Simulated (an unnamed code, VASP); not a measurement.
# PbS: VASP beside the unnamed code

One calculation is typed for both programs; each brings its own data sets. How far apart do they land? The cell is taken from a series of runs on this material, whose earlier steps may have relaxed, scaled, displaced or heated it; both programs get it as it stands.

Method: plane waves, with VASP 6.6.1 beside it; PBEsol, in the unnamed code.

## (1) Starting point

The structure is cubic, space group Fm-3m (No. 225). The conventional cell has a = 5.936 Å, b = 5.936 Å, c = 5.936 Å, α = 90.00°, β = 90.00°, γ = 90.00°. Pb has 6 S at 2.97 Å nearest. Nearest to S lie 6 Pb at 2.97 Å. Farther neighbours and most contacts between anions are not listed.

## (2) the unnamed code: relaxation of cell and atoms, PBEsol

The unnamed code runs on its default PAW (the set named soft_2) files.

The relaxed volume is the usual yardstick between codes: in a stiff, nearly cubic crystal its relative difference is about their pressure difference at one cell divided by the bulk modulus.

Input file input.yaml:

```yaml
crystal:
  lattice:
    - [0.0, 2.968, 2.968]
    - [2.968, 0.0, 2.968]
    - [2.968, 2.968, 0.0]
  atoms:
    - { symbol: Pb, position: [0.0, 0.0, 0.0] }
    - { symbol: S, position: [0.5, 0.5, 0.5] }
hamiltonian:
  xc: pbesol
kpoints:
  mp_grid: { grid: [10, 10, 10] }
scf:
  occupations: { method: fermi_dirac, width: 0.02 }
  convergence: { dr2_threshold: 1.0e-09 }
relax:
  cell: {}
  f_tol: 0.003
  max_steps: 40
```

Launch:

```sh
$ dft run input.yaml --threads 4 --pin off --max-ram 8192MiB --backend cpu --events-out ev --progress --plain --runs-dir out
```

Numbers of over 12 decimals in the logs are rounded to 6 here.

The program printed:

```text
Warning: relax.cell: scf.convergence.dr2_threshold = 1e-9 eV is looser than the 2e-10 eV advised for a relaxation that steers and ends on the stress (1e-10 eV for each atom of the cell: 2). What an SCF threshold leaves in a stress goes as its square root, and in the free energy as the threshold itself, and one threshold admits the most on a small cell: [figures from the program's tests cut] Set scf.convergence.dr2_threshold to 2e-10 eV or tighter. The threshold is an SCF's pass mark: one that does not reach it within its budget of iterations ends unconverged, or closes short of it on a stop that the run arms, and scf.convergence.dr2_threshold's page says what that costs each kind of run
Engine: dft, aarch64-unknown-linux-gnu
Pseudopotentials: kind: paw
Pseudopotential: Pb, paw, valence charge 14, recommended cutoff 420 eV (normal), Pb.paw
Pseudopotential: S, paw, valence charge 6, recommended cutoff 420 eV (normal), S.paw
Functional definition: PBEsol
  exchange = pbesol_x
  correlation = pbesol_c
Crystal: 2 atoms, lattice volume = 52.290 Å³
Basis set: ecut = 420 eV, 965 PW (Γ), exchange–correlation on 60×60×60 points (8 copies of the dense FFT grid, shifted against one another)
Bands: 14, of which v1, the nominal top of the filled ones, is band 10 counted from 1 (9 counted from 0)
Symmetry: 48 space group operations
Space group: Fm-3m (ITA 225), of the structure as read, at distance tolerance 3.7e-5 Å
k-points: 47 of 1000
Non-local potential: Pb, projectors of the file, l = 0: 2, l = 1: 2, l = 2: 2, l = 3: 2
Non-local potential: S, projectors of the file, l = 0: 2, l = 1: 2, l = 2: 2
PAW form: soft (Blöchl's): semilocal exchange-correlation on the pseudo side does not see the compensation charge
PAW frozen core: Pb, regenerated for the run's functional, and the local potential with it (the file was generated under x = pbe(κ = 0.804, μ = 0.219515), c = pbe(β = 0.066725))
PAW frozen core: S, regenerated for the run's functional, and the local potential with it (the file was generated under x = pbe(κ = 0.804, μ = 0.219515), c = pbe(β = 0.066725))
PAW one-centre angular grid: Pb, 590 points (default); XC on 64 Gauss nodes
PAW one-centre angular grid: S, 110 points (default); XC on 64 Gauss nodes
Initial density: superposition of atomic densities (neutral atoms: chi_scale 0, normalization atom), corrected by the library's trained network
Initial wavefunctions: pseudopotential atomic-orbital guess
Functional: x = pbesol(κ = 0.804, μ = 0.123457), c = pbesol(β = 0.046)
SCF iter   1: F=—  HF=-12640.928689 eV  |F-HF|=—  |Δ(HF+E_count)|=         —  Δρ=4.13e-3  dr2=1.70e-2  ethr=1.77e-3  ⟨swp⟩=6.4  Hψ=3999  notcnv=0
preconditioner: auto → none  [insulator: Δε(μ)=0.200 eV  Ē_g=15.335 eV  σ=0.020 eV  W_gap=0.99  n_scr=14 (ndim 8)  ℏωp=23.0 eV  f_vac=0.000  D(μ)=0.01/eV (n_scr^D=0)  ε∞_Penn≈3.2]
SCF iter   2: F=—  HF=-12640.923262 eV  |F-HF|=—  |Δ(HF+E_count)|=   5.43e-3  Δρ=1.70e-3  dr2=2.96e-3  ethr=8.50e-5  ⟨swp⟩=2.1  Hψ=1280  notcnv=0
SCF iter   3: F=—  HF=-12640.922503 eV  |F-HF|=—  |Δ(HF+E_count)|=   7.58e-4  Δρ=2.46e-4  dr2=3.87e-5  ethr=1.48e-5  ⟨swp⟩=2.1  Hψ=987  notcnv=0
SCF iter   4: F=—  HF=-12640.922503 eV  |F-HF|=—  |Δ(HF+E_count)|=   4.37e-7  Δρ=1.76e-4  dr2=1.77e-5  ethr=1.93e-7  ⟨swp⟩=2.0  Hψ=1129  notcnv=0
SCF iter   5: F=—  HF=-12640.922493 eV  |F-HF|=—  |Δ(HF+E_count)|=   9.81e-6  Δρ=4.61e-5  dr2=1.18e-6  ethr=8.84e-8  ⟨swp⟩=2.0  Hψ=987  notcnv=0
SCF iter   6: F=—  HF=-12640.922490 eV  |F-HF|=—  |Δ(HF+E_count)|=   3.46e-6  Δρ=3.89e-6  dr2=6.11e-9  ethr=5.89e-9  ⟨swp⟩=2.0  Hψ=1078  notcnv=0
SCF iter   7: F=-12640.922490 eV  HF=-12640.922490 eV  |F-HF|=1.84e-10  |Δ(HF+E_count)|=   1.84e-9  Δρ=5.36e-7  dr2=2.00e-10  ethr=5.00e-12  ⟨swp⟩=5.0  Hψ=2445  notcnv=0
SCF 1 converged in 7 iterations: F = -12640.922490 eV  dr2 = 2.00e-10
  greatest PAW one-centre occupation: 0.981 electrons in one spin orbital (limit 2), on the Pb atom at site 0 (counted from 0), in its partial waves of l = 2
relax step   1: F+E_penalty+E_count = -12640.92248960 eV  Δ(F+E_penalty+E_count) = +0.000e0 eV  max|allowed force component| = 3.550e-30 eV/Å  Δτ_max = 0.0000 Å  P = -0.967 GPa  Ω = 52.290 Å³  (7 SCF iters, accepted)
[...]
relax step   2: F+E_penalty+E_count = -12640.92429006 eV  Δ(F+E_penalty+E_count) = -1.800e-3 eV  max|allowed force component| = 4.733e-30 eV/Å  Δτ_max = 0.0000 Å  P = +0.613 GPa  Ω = 50.914 Å³  energy of the carried Pulay correction = +1.190e-4 eV  (6 SCF iters, accepted)
[...]
relax step   3: F+E_penalty+E_count = -12640.92521330 eV  Δ(F+E_penalty+E_count) = -9.232e-4 eV  max|allowed force component| = 9.992e-30 eV/Å  Δτ_max = 0.0000 Å  P = -0.016 GPa  Ω = 51.439 Å³  energy of the carried Pulay correction = +7.323e-5 eV  (6 SCF iters, accepted)
[...]
relax step   4: F+E_penalty+E_count = -12640.92514089 eV  Δ(F+E_penalty+E_count) = +7.242e-5 eV  max|allowed force component| = 5.522e-30 eV/Å  Δτ_max = 0.0000 Å  P = -0.017 GPa  Ω = 51.439 Å³  stress off target by 1.66e-2 GPa  SCF on the basis re-selected at this cell (its energy is not comparable with the rows above)  (7 SCF iters)
basis re-selected at this cell: Δ(F+E_penalty+E_count) = +7.242e-5 eV, ΔP = -0.000 GPa vs the last step (what re-selecting the basis moved, of the pressure what is left beyond the Pulay correction that the steps carried, after the strain that the cell walked since its last selection, with what the two solves' SCF thresholds leave and, on support functions, any second-order correction that the steps lacked; it is no m [...]
SCF converged after 7 iterations
Free energy (F): -12640.925141 eV
Harris-Foulkes:  -12640.925141 eV  (|F-HF|=3.64e-12)
Internal energy: -12640.925126 eV  (E = F + TS)
E sigma→0 (E₀):  -12640.925134 eV
Entropy (-TS):   -0.000014 eV (-0.007 meV/atom)
Fermi energy:    8.656079 eV
--- Per-component energies (eV) ---
  E_band       = -53.829302
  E_kinetic    = 393.571005
  E_local      = -1212.246449  (includes V_loc(G=0)·N_el)
  E_nonlocal   = 380.820153
  E_hartree    = 470.420300
  E_xc         = -315.666151
  E_vxc        = -220.593345  (∫ρ·V_xc dr)
  E_paw        = -10837.440211  (= ΣΔE_a)
  E_vpaw       = -336.221316  (= ΣTr[D̂ρ^β])
  E_aug_tail   = 0.000049  (compensation charges beyond the density's cutoff)
  E_ewald      = -1520.507888
  E_core_change = 0.124066  (= ΣΔE_core)
  E_smearing   = -0.000014  (= −TS)
  E_closure    = 0.000000  (closes the sum)
  Σ components = -12640.925141   (vs F -12640.925141, Δ=0.00e0)
--- Forces (eV/Å), atoms counted from 1 ---
  atom   1  Pb    -0.00000000     0.00000000     0.00000000
  atom   2  S      0.00000000     0.00000000     0.00000000
  max |Σ_I F_I| component: 1.09e-29 eV/Å
--- Stress (GPa, compression-positive) ---
       -0.016597      -0.000000      -0.000000
       -0.000000      -0.016597       0.000000
       -0.000000       0.000000      -0.016597
  P = ⅓ Tr σ = -0.0166 GPa (-0.166 kbar)
--- Relaxed structure (3 steps of the walk, 3 accepted, 1 SCFs on fresh bases) ---
  F+E_penalty+E_count = -12640.92514089 eV   max|allowed force component| = 5.522e-30 eV/Å   (the final SCF, on the basis selected at the relaxed cell)
  cell:  # Å, volume = 51.4388 Å³
    - [0, 2.951801, 2.951801]
    - [2.951801, 0, 2.951801]
    - [2.951801, 2.951801, 0]
  atoms:
    - { symbol: Pb, position: [0, 0, 0] }
    - { symbol: S, position: [0.500000, 0.500000, 0.500000] }
```

It took 2.4 s on 4 threads of Arm Neoverse V1, shared host; peak memory 0.36 GiB.

The column dr2 measures how far the density is from self-consistency, as an energy; F and HF (Harris–Foulkes) agree once it is small.

## (3) VASP: relaxation of cell and atoms, PBEsol

The same cell, functional, mesh and smearing now go to VASP, with its own data sets.

Lines of VASP's logs that name or quote its potential files are left out.

Input file INCAR:

```
SYSTEM = PbS
PREC = Accurate
ENCUT = 600
EDIFF = 1E-6
ISMEAR = -1
SIGMA = 0.02
LREAL = .FALSE.
LASPH = .TRUE.
NELM = 100
ALGO = Normal
ISIF = 3
LWAVE = .FALSE.
LCHARG = .FALSE.
GGA = PS
IBRION = 2
NSW = 60
EDIFFG = -0.003
```

Input file POSCAR:

```
PbS
1.0
    0.0000000000      2.9680000000      2.9680000000
    2.9680000000      0.0000000000      2.9680000000
    2.9680000000      2.9680000000      0.0000000000
Pb S
1 1
Direct
    0.0000000000      0.0000000000      0.0000000000
    0.5000000000      0.5000000000      0.5000000000
```

Input file KPOINTS:

```
regular mesh
0
G
  10 10 10
  0 0 0
```

The projector-augmented-wave data sets are Pb_d and S (PBE family, release 64).

Launch:

```sh
$ mpirun -np 1 vasp_std > vasp.out
```

The program printed:

```text
[banner, memory and clock lines left out]
POSCAR found type information on POSCAR PbS
 POSCAR found :  2 types and       2 ions
|                                                                             |
|                                                                             |
|     You enforced a specific xc type in the INCAR file but a different       |
|     [... a line on the potential file left out ...]
|     I HOPE YOU KNOW WHAT YOU ARE DOING!                                     |
|                                                                             |

 LDA part: xc-table for (Slater+PW92), standard interpolation
 POSCAR, INCAR and KPOINTS ok, starting setup
 FFT: planning ... GRIDC
 FFT: planning ... GRID_SOFT
 FFT: planning ... GRID
 WAVECAR not read
 entering main loop
N       E                     dE             d eps       ncg     rms          rms(c)
DAV:   1     0.165440500965E+03    0.16544E+03   -0.10734E+04  1316   0.166E+03
DAV:   2     0.474599986308E+01   -0.16069E+03   -0.15680E+03  1406   0.378E+02
DAV:   3    -0.945294785861E+01   -0.14199E+02   -0.13924E+02  1748   0.111E+02
DAV:   4    -0.984756660373E+01   -0.39462E+00   -0.39408E+00  1452   0.207E+01
DAV:   5    -0.986152006545E+01   -0.13953E-01   -0.13953E-01  1898   0.406E+00    0.433E+00
DAV:   6    -0.945799907351E+01    0.40352E+00   -0.12463E+00  2030   0.922E+00    0.293E+00
DAV:   7    -0.945496919703E+01    0.30299E-02   -0.11675E-01  1436   0.202E+00    0.159E+00
DAV:   8    -0.945488716094E+01    0.82036E-04   -0.11612E-02  1520   0.134E+00    0.168E-01
DAV:   9    -0.945463401477E+01    0.25315E-03   -0.21973E-03  2014   0.442E-01    0.770E-02
DAV:  10    -0.945470866336E+01   -0.74649E-04   -0.18461E-04  1400   0.934E-02    0.346E-02
DAV:  11    -0.945470773929E+01    0.92407E-06   -0.23318E-05  1678   0.607E-02    0.867E-03
DAV:  12    -0.945470792642E+01   -0.18713E-06   -0.13132E-06  1124   0.166E-02
   1 F= -.94547079E+01 E0= -.94547062E+01  d E =-.945471E+01
       N       E                     dE             d eps       ncg     rms          rms(c)
DAV:   1    -0.955553002631E+01   -0.10082E+00   -0.30398E+00  1616   0.319E+01    0.183E+00
DAV:   2    -0.946974723483E+01    0.85783E-01   -0.18342E-01  1622   0.820E+00    0.622E-01
DAV:   3    -0.945668450608E+01    0.13063E-01   -0.57127E-02  1628   0.440E+00    0.151E-01
DAV:   4    -0.945681905118E+01   -0.13455E-03   -0.14139E-03  1426   0.351E-01    0.661E-02
DAV:   5    -0.945685300981E+01   -0.33959E-04   -0.12984E-04  1832   0.151E-01    0.304E-02
DAV:   6    -0.945686217380E+01   -0.91640E-05   -0.16135E-05  1448   0.520E-02    0.459E-03
DAV:   7    -0.945686091053E+01    0.12633E-05   -0.18296E-06  1158   0.235E-02    0.207E-03
DAV:   8    -0.945686008427E+01    0.82627E-06   -0.40930E-07   748   0.942E-03
   2 F= -.94568601E+01 E0= -.94568494E+01  d E =-.215216E-02
       N       E                     dE             d eps       ncg     rms          rms(c)
DAV:   1    -0.946537743155E+01   -0.85165E-02   -0.25749E-01  1622   0.962E+00    0.518E-01
DAV:   2    -0.945839408079E+01    0.69834E-02   -0.14886E-02  1628   0.228E+00    0.181E-01
DAV:   3    -0.945727642809E+01    0.11177E-02   -0.48623E-03  1628   0.128E+00    0.404E-02
DAV:   4    -0.945727853635E+01   -0.21083E-05   -0.11506E-04  1344   0.103E-01    0.187E-02
DAV:   5    -0.945727694279E+01    0.15936E-05   -0.10705E-05  1674   0.401E-02    0.821E-03
DAV:   6    -0.945727596304E+01    0.97975E-06   -0.12002E-06  1044   0.147E-02
   3 F= -.94572760E+01 E0= -.94572697E+01  d E =-.256804E-02
[... lines that VASP prints between these steps are left out, but for these:]
 reached required accuracy - stopping structural energy minimisation
```

From OUTCAR (step 3):

```text
 ion  position               nearest neighbor table
   1  0.000  0.000  0.000-   2 2.97   2 2.97   2 2.97   2 2.97   2 2.97   2 2.97
   2  0.500  0.500  0.500-   1 2.97   1 2.97   1 2.97   1 2.97   1 2.97   1 2.97

----------------------------------------------------------------------------------------

  volume of cell :      52.2904

  direct lattice vectors                    reciprocal lattice vectors
     0.000000000  2.968000000  2.968000000    -0.168463612  0.168463612  0.168463612
     2.968000000  0.000000000  2.968000000     0.168463612 -0.168463612  0.168463612
     2.968000000  2.968000000  0.000000000     0.168463612  0.168463612 -0.168463612

 Following reciprocal coordinates:
            Coordinates               Weight
  0.000000  0.000000  0.000000      1.000000
  0.100000  0.000000  0.000000      8.000000
  0.200000  0.000000  0.000000      8.000000
  0.300000  0.000000  0.000000      8.000000
  0.400000  0.000000  0.000000      8.000000
  0.500000  0.000000  0.000000      4.000000
  0.100000  0.100000  0.000000      6.000000
  0.200000  0.100000  0.000000     24.000000
  0.300000  0.100000  0.000000     24.000000
  0.400000  0.100000  0.000000     24.000000
  0.500000  0.100000  0.000000     24.000000
 -0.400000  0.100000  0.000000     24.000000
 -0.300000  0.100000  0.000000     24.000000
 -0.200000  0.100000  0.000000     24.000000
 -0.100000  0.100000  0.000000     12.000000
  0.200000  0.200000  0.000000      6.000000
  0.300000  0.200000  0.000000     24.000000
  0.400000  0.200000  0.000000     24.000000
  0.500000  0.200000  0.000000     24.000000
 -0.400000  0.200000  0.000000     24.000000
 -0.300000  0.200000  0.000000     24.000000
 -0.200000  0.200000  0.000000     12.000000
  0.300000  0.300000  0.000000      6.000000
  0.400000  0.300000  0.000000     24.000000
 [... further k-points ...]
   k-points           NKPTS =     47   k-points in BZ     NKDIM =     47   number of bands    NBANDS=     14
[...]
1     -10.9264      2.00000
      2     -10.9095      2.00000
      3     -10.8877      2.00000
      4     -10.8490      2.00000
      5     -10.8403      2.00000
      6      -6.5143      2.00000
      7      -2.9881      2.00000
      8       3.4616      2.00000
      9       3.7845      2.00000
     10       5.1292      2.00000
     11       6.7689      0.00000
     12       8.1434      0.00000
     13       8.5502      0.00000
     14      13.8492      0.00000

 k-point    12 :      -0.4000    0.1000    0.0000
  band No.  band energies     occupation
      1     -10.9218      2.00000
      2     -10.9111      2.00000
      3     -10.8874      2.00000
      4     -10.8469      2.00000
      5     -10.8460      2.00000
      6      -6.5784      2.00000
      7      -2.8970      2.00000
      8       3.2470      2.00000
      9       3.9948      2.00000
     10       5.3886      2.00000
     11       6.5868      0.00000
     12       7.9018      0.00000
     13       8.8322      0.00000
     14      13.9023      0.00000

 k-point    13 :      -0.3000    0.1000    0.0000
  band No.  band energies     occupation
      1     -10.9115      2.00000
      2     -10.9067      2.00000
      3     -10.8887      2.00000
      4     -10.8590      2.00000
      5     -10.8519      2.00000
      6      -6.9250      2.00000
      7      -2.3314      2.00000
      8       3.1190      2.00000
      9       4.0896      2.00000
     10       5.3442      2.00000
     11       6.9370      0.00000
     12       8.0888      0.00000
     13       9.3132      0.00000
     14      13.1652      0.00000

 k-point    14 :      -0.2000    0.1000    0.0000
  band No.  band energies     occupation
      1     -10.8994      2.00000
      2     -10.8981      2.00000
      3     -10.8910      2.00000
      4     -10.8745      2.00000
      5     -10.8620      2.00000
      6      -7.3212      2.00000
      7      -1.5783      2.00000
      8       3.1472      2.00000
      9       4.0257      2.00000
     10       4.9139      2.00000
     11       7.8631      0.00000
     12       8.7074      0.00000
     13       9.8581      0.00000
     14      12.8233      0.00000

 [... further k-points ...]

------------------------ aborting loop because EDIFF is reached ----------------------------------------

  FORCE on cell =-STRESS in cart. coord.  units (eV):
  Direction    XX          YY          ZZ          XY          YZ          ZX
  --------------------------------------------------------------------------------------
  augment   104.77674   104.77674   104.77674    -0.00001    -0.00001    -0.00001
  -------------------------------------------------------------------------------------
  Total        0.0030631      0.0030631      0.0030631      0.0000000      0.0000000      0.0000000
  in kB        0.0953975      0.0953975      0.0953975      0.0000000      0.0000000      0.0000000
  external PRESSURE =       0.0953975 kB  Pullay stress =       0.0000000 kB

 VOLUME and BASIS-vectors are now :
 -----------------------------------------------------------------------------
  energy-cutoff  :      600.00
  volume of cell :       51.44
      direct lattice vectors                 reciprocal lattice vectors
     0.000000000  2.951898926  2.951898926    -0.169382493  0.169382493  0.169382493
     2.951898926  0.000000000  2.951898926     0.169382493 -0.169382493  0.169382493
     2.951898926  2.951898926 -0.000000000     0.169382493  0.169382493 -0.169382493

 POSITION                                       TOTAL-FORCE (eV/Angst)
 -----------------------------------------------------------------------------------
      0.00000      0.00000     -0.00000        -0.000000      0.000000      0.000000
      2.95190      2.95190      2.95190         0.000000     -0.000000     -0.000000
 -----------------------------------------------------------------------------------
    total drift:                                0.000000      0.000000      0.000000

  FREE ENERGIE OF THE ION-ELECTRON SYSTEM (eV)
  ---------------------------------------------------
  free  energy   TOTEN  =        -9.4572759630 eV

  energy  without entropy=       -9.4572634142  energy(sigma->0) =       -9.45726969

 reached required accuracy - stopping structural energy minimisation

[... 10 further parts left out ...]
```

CONTCAR:

```
PbS
   1.00000000000000
     0.0000000000000000    2.9518989263999771    2.9518989263999771
     2.9518989263999771    0.0000000000000000    2.9518989263999771
     2.9518989263999771    2.9518989263999771   -0.0000000000000000
  Pb              S
     1     1
Direct
     0.0000000000000000    0.0000000000000000    0.0000000000000000
     0.5000000000000000    0.5000000000000000    0.5000000000000000
```

## (4) Differences

Known differences besides the potentials themselves: the cutoff is 420 eV in the unnamed code and 600 eV in VASP; the unnamed code makes its cores anew for this functional, VASP keeps those of its PBE data sets; the unnamed code adds a Pulay correction to the stress that steers its cell, VASP none. Total energies have different zeros and are not compared.

The two programs side by side:

```
                                         quantity  unnamed  VASP  difference
                                      volume (Å³)   51.44  51.44     -0.01 %
edge a after relaxation, in the typed setting (Å)   4.175  4.175     +0.00 %
```

## (5) Outcome

```
difference in volume (relaxation of cell and atoms, PBEsol) : -0.0100 %
```

The difference in volume is -0.0100 % (relaxation of cell and atoms, PBEsol), within the 1.2 % picked in this series as the mark of a large difference, as far as the stopping tolerances let one tell. Such differences can come from data sets, numerical settings and the points named under the comparisons, not from the functional's error against experiment.

[Lines on the potential files, build, host, timing and source positions are cut from VASP's logs without a mark.]

[Logs are printed without paths, hosts, clocks, repeated set-up lines and the standing remarks that a program may print on its own settings, such as how far it seeks lower states.]

[Hosts, paths, dates, database ids (printed as entryN), source tags and the programs' standing remarks are cut or masked in the printed files.]

[VASP runs that did not converge can be left out without a line of their own.]
